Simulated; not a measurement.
Input deck for the program, then the block of the output on the nuclei.

The cell is a measured structure from the Crystallography Open Database (COD), relaxed with PBE at fixed cell and then changed (z compressed by 2 %, ions relaxed).

```yaml
crystal:
  lattice:
    - [1.9431, -5.1059, 0.0]
    - [1.9431, 5.1059, 0.0]
    - [0.0, 0.0, 10.057152]
  atoms:
    - { symbol: Ta, position: [0.8016667168, 0.1983332832, 0.75] }
    - { symbol: Ta, position: [0.1983332832, 0.8016667168, 0.25] }
    - { symbol: Ta, position: [0.8662592499, 0.1337407501, 0.0596729685] }
    - { symbol: Ta, position: [0.1337407501, 0.8662592499, 0.5596729685] }
    - { symbol: Ta, position: [0.1337407501, 0.8662592499, 0.9403270315] }
    - { symbol: Ta, position: [0.8662592499, 0.1337407501, 0.4403270315] }
    - { symbol: "N", position: [0.2363285708, 0.7636714292, 0.75] }
    - { symbol: "N", position: [0.7636714292, 0.2363285708, 0.25] }
    - { symbol: "N", position: [0.9530200057, 0.0469799943, 0.6200413418] }
    - { symbol: "N", position: [0.0469799943, 0.9530200057, 0.1200413418] }
    - { symbol: "N", position: [0.0469799943, 0.9530200057, 0.3799586582] }
    - { symbol: "N", position: [0.9530200057, 0.0469799943, 0.8799586582] }
    - { symbol: "N", position: [0.6905137325, 0.3094862675, 0.5733712319] }
    - { symbol: "N", position: [0.3094862675, 0.6905137325, 0.0733712319] }
    - { symbol: "N", position: [0.3094862675, 0.6905137325, 0.4266287681] }
    - { symbol: "N", position: [0.6905137325, 0.3094862675, 0.9266287681] }
kpoints:
  mp_grid: { grid: [8, 8, 3] }
scf:
  occupations: { method: fermi_dirac, width: 0.02 }
hamiltonian:
  xc: pbe
  pseudopotentials: { kind: paw }
output:
  forces: true
  stress: true
  populations: true
  efg:
    quadrupole_moments_barn: { Ta: 3.17, "N": 0.02044 }
    contact_densities: true
relax:
  f_tol: 0.02
  max_steps: 60
```

```sh
dft run input.yaml --threads 4 --pin off --max-ram 8192MiB --backend cpu --events-out ev --progress --plain --runs-dir out
```

The run relaxes the ions first, and the block belongs to the relaxed positions.

Of the output, the block on the nuclei alone is shown; the set-up, the SCF iterations, energies, forces and stress are cut. One atom of each set with nearly equal values is shown.

```
--- PAW observables at the nuclei: V_zz in 10²¹ V/m², potentials from the cell's mean, atoms counted from 1 ---
  atom   1  Ta V_zz =    -9.983346   η = 0.3833   by run symmetry: allowed   C_q = -765.2260 MHz
            electrostatic potential = -14491.761671 V   contact ρ = 8154534.910784 e/Å³
  atom   3  Ta V_zz =    +8.585191   η = 0.3646   by run symmetry: allowed   C_q = +658.0571 MHz
            electrostatic potential = -14492.002816 V   contact ρ = 8154541.097733 e/Å³
  atom   7  N  V_zz =    +0.640788   η = 0.1437   by run symmetry: allowed   C_q = +0.3167 MHz
            electrostatic potential = -522.352787 V   contact ρ = 1414.612026 e/Å³
  atom   9  N  V_zz =    -2.311356   η = 0.9649   by run symmetry: allowed   C_q = -1.1424 MHz
            electrostatic potential = -522.877633 V   contact ρ = 1415.649274 e/Å³
  atom  13  N  V_zz =    +0.737550   η = 0.0612   by run symmetry: allowed   C_q = +0.3645 MHz
            electrostatic potential = -522.578283 V   contact ρ = 1414.680568 e/Å³
```

The relaxation (5 steps) took 41 s of wall time (2.6 min of CPU time) and 1 GiB at its peak, on 4 threads of Arm Neoverse V2 (aarch64; 8 cores open to the job, memory cap 8.0 GiB, no GPU), a shared host with a load of 0.5 a core.

Without spin–orbit coupling the gradients at and beside Ta can be off by some per cent, at some sites by more. With these PAW files V_zz is typically within 2 to 3 % of all-electron values, but misses above 10 % occur on Ta. At this changed cell the PBE pressure is 10 GPa.
